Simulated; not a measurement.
**Li2O (Fm-3m): G0W0 and the starting functional**

```yaml
crystal:
  lattice:
    - [0.00000, 2.22915, 2.22915]
    - [2.22915, 0.00000, 2.22915]
    - [2.22915, 2.22915, 0.00000]
  atoms:
    - { symbol: O, position: [0.00000, 0.00000, 0.00000] }
    - { symbol: Li, position: [0.25000, 0.25000, 0.25000] }
    - { symbol: Li, position: [0.75000, 0.75000, 0.75000] }
```

Held fixed:

```json
{
  "datasets": "hand-made PAW set at its accurate level",
  "k mesh": "4×4×4",
  "empty bands": "143",
  "response cutoff": "200 eV",
  "frequencies": "contour deformation",
  "q → 0 term": "analytic weight of Carrier, Rohra and Görling",
  "band sums": "cut at the band count"
}
```

The gap is read from Γ to k = (0, -0.5, -0.5), linearised, between the Kohn-Sham band edges among the points solved. ε∞ is the electronic dielectric constant on this mesh. Wave cutoffs: 900, 900 eV in the order of the table.

```json
{"orbitals": "PBE", "KS gap (eV)": "5.19", "G0W0 gap (eV)": "7.63", "ε∞": "2.8"}
{"orbitals": "r²SCAN", "KS gap (eV)": "5.93", "G0W0 gap (eV)": "8.00", "ε∞": "2.5"}
```

The Kohn-Sham gaps spread over 0.74 eV and the G0W0 gaps over 0.37 eV, so the dependence on the start shrinks but stays.

The cell is a model at fixed atoms and needn't be the relaxed known crystal. The PAW or pseudopotential files were made with PBE. Points k are given in fractions of the reciprocal vectors. The mesh is coarse, so these are values at the stated settings, not converged ones. Band sums or response are cut, so the gap isn't at its basis limit. The gap is read on the mesh, and the crystal's band edges can lie off it. With r²SCAN or HSE06 the Kohn-Sham levels are generalised ones.
